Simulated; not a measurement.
## Zn: energy above lowest point and pressure against volume per atom

Results calculated with a development build, not measured. Equation of state of a cubic crystal from periodic Kohn-Sham density functional theory without spin; pressure of the converged LAPW basis.

Cell of the first row (space group Fm-3m, No. 225):
```
Zn
1.0
      0.0000     1.9102     1.9102
      1.9102     0.0000     1.9102
      1.9102     1.9102     0.0000
Zn
1
Direct
  0.00000 0.00000 0.00000
```

Settings of every row: formula Zn; structure type fcc; functional r2SCAN; spin treatment none; k mesh 15x15x15; occupation method fermi-dirac; occupation width 0.1 eV; datasets all-electron LAPW; dirac inner shells no; nucleus point.

Limits: a cubic model structure, not a phase known at ambient conditions.

| row | volume per atom (Å³) | energy above lowest point (meV/atom) | pressure (GPa) |
| --- | --- | --- | --- |
| 1 | 13.94 | ? | ? |
| 2 | 14.395 | 0 | -0.582 |
| 3 | 14.85 | 5.17 | -2.987 |
| 4 | 15.304 | 16.54 | -4.96 |
| 5 | 15.759 | 32.98 | -6.574 |

Question: what energy above lowest point and pressure should row 1 give?

Worked fit of energy above lowest point. Take u = (V_r/V)^(2/3) − 1 with V_r = 15.077 Å³ an atom, which is twice the finite (Eulerian) strain; such expansions in the strain, on which the Birch-Murnaghan equation of state is built, carry the rest volume and the bulk modulus. The shown rows have u = 0.03134, 0.01017, -0.00991, -0.02906. Least squares give energy above lowest point = 10.157 − 563.92 × u + 7638.8 × u² meV/atom; a straight line predicts inner rows, each left out in turn, worse (root mean square 4.4 against 0.096 meV/atom). The rows lie off it by 0.01, -0.04, 0.04, -0.02. The withheld row has u = 0.05366, so the fit gives 10.157 − 563.92 × (0.05366) + 7638.8 × (0.05366)² = 1.89 meV/atom.

The calculation gave 2.36 meV/atom. The fit lies 0.47 meV/atom (20 % of the value, 1.4 % of the column's range) below it; its largest miss of a shown row is 0.04 meV/atom. This row lies beyond the range of the fit.

Worked fit of pressure. Take u = (V_r/V)^(2/3) − 1 with V_r = 15.077 Å³ an atom, which is twice the finite (Eulerian) strain; such expansions in the strain, on which the Birch-Murnaghan equation of state is built, carry the rest volume and the bulk modulus. The shown rows have u = 0.03134, 0.01017, -0.00991, -0.02906. Least squares give pressure = −4.0231 + 98.353 × u + 364.62 × u² GPa; a straight line predicts inner rows, each left out in turn, worse (root mean square 0.21 against 0.0043 GPa). The rows lie off it by 0.001, -0.002, 0.002, -0.001. The withheld row has u = 0.05366, so the fit gives −4.0231 + 98.353 × (0.05366) + 364.62 × (0.05366)² = 2.304 GPa.

The calculation gave 2.341 GPa. The fit lies 0.037 GPa (1.6 % of the value, 0.42 % of the column's range) below it; its largest miss of a shown row is 0.002 GPa. This row lies beyond the range of the fit.
